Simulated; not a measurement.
Theory: DFT PBE, scalar-relativistic, plane waves, PAW. Several structures of LuTa2 were relaxed, and the powder pattern of one of them was computed from 10° to 70° in 2θ (λ = 1.5406 Å; lines under 1 % are left out).

Cu Kα1 powder pattern (kinematic, no thermal factors).
```
2θ (°)  relative intensity
 17.30                  24
 25.52                  24
 26.07                   4
 29.71                  12
 34.16                  13
 35.00                  32
 35.30                 100
 35.71                  81
 38.54                  28
 42.87                  18
 43.47                  31
 44.16                   3
 49.09                  46
 52.44                   6
 56.13                   6
 56.42                   2
 56.99                   8
 58.44                   4
 59.55                   3
 61.70                  26
 62.17                  34
 63.51                   4
 65.14                  25
 67.19                  10
 68.14                   3
 68.91                  11
```

Question: Which structure gives it?
A. Space group P6_3/mmc (No. 194), hexagonal, a = 4.930 Å, c = 5.859 Å. Around Lu lie 5 Ta at 2.85–2.93 Å, 6 Ta at 3.20 Å and 6 Lu at 4.08 Å; Ta on a site of symmetry -6m2 has 5 Lu at 2.85–2.93 Å and 6 Ta at 3.20 Å; around Ta on a site of symmetry -3m lie 2 Ta at 2.93 Å, 6 Lu at 3.20 Å and 6 Ta at 3.20 Å.
B. Space group P4/nmm (No. 129), tetragonal, a = 3.709 Å, c = 10.246 Å. Lu has 9 Ta at 3.05–3.28 Å and 4 Lu at 3.71 Å; Ta on a site of symmetry -4m2 has 4 Ta at 2.62 Å, 4 Lu at 3.20 Å and 4 Ta at 3.71 Å; around Ta on a site of symmetry 4mm lie 4 Ta at 2.84 Å, 1 Lu at 3.05 Å, 4 Lu at 3.28 Å and 4 Ta at 3.71 Å.
C. Space group Fd-3m (No. 227), cubic, a = 8.053 Å. Lu has 12 Ta at 3.34 Å and 4 Lu at 3.49 Å; Ta has 6 Ta at 2.85 Å and 6 Lu at 3.34 Å.

Answer: B. Its strongest line, at 2θ = 35.30°, has d = λ/(2 sin θ) = 2.541 Å and is the (1 1 1) reflection of the conventional P4/nmm cell with a = 3.709 Å, c = 10.246 Å. The others have their strongest lines at 36.4° (A); 37.0° (C).

The cells needn't be stable.
